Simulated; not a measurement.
Structures of Al$_{3}$C$_{2}$: which is lowest?

Plane-wave DFT with scalar-relativistic PAW potentials, cutoff 420 eV, Γ-centred meshes chosen by cell and gap, Gaussian smearing with energies taken to zero width. Every cell was relaxed (cell and atoms) in a run of its own, within the symmetry of its start. Functional: PBE.

Relaxed structures (starts from databases or built by putting these elements on another compound's sites):
A. R32, 5 atoms in the computed cell, a = 5.137 Å, c = 7.735 Å; sites (symmetry × multiplicity) Al .2 × 9, C 3. × 6; start: built
B. C2, 5 atoms in the computed cell, a = 5.203 Å, b = 4.696 Å, c = 5.196 Å, β = 103.9°; sites (symmetry × multiplicity) Al 1 × 4 + 2 × 2, C 1 × 4; start: built
C. P-3m1, 5 atoms in the computed cell, a = 3.138 Å, c = 6.834 Å; sites (symmetry × multiplicity) Al -3m. × 1 + 3m. × 2, C 3m. × 2; start: built

Problem. Rank them by energy. Could pressure change the order?

Solution.
| structure | group | E − E(lowest) (meV/atom) | V (Å³/atom) | gap on mesh (eV) |
| --- | --- | --- | --- | --- |
| C | P-3m1 | 0.0 | 11.66 | 0.00 |
| B | C2 | 56 | 12.32 | 0.00 |
| A | R32 | 182 | 11.78 | 0.00 |

C is lowest, 56 meV/atom under B. The lowest is also the densest of these, so pressure wouldn't bring one of the others in at first order. Other structures may lie lower than all of these, and vibrations aren't counted.

Cost: 3 timed runs behind this (PBE cell relaxation; inputs of 5 atoms) needed 16 s to 6.1 min of wall time each, on one thread of Intel Xeon 6975P-C (Granite Rapids) or Intel Xeon at 2.5 GHz (Skylake/Cascade Lake). Launch command: `dft run input.yaml --threads 1 --pin off --max-ram 2560MiB --backend cpu --events-out ev --progress --plain --runs-dir out`. The hosts were shared, so the times are rough. The program was a development build.
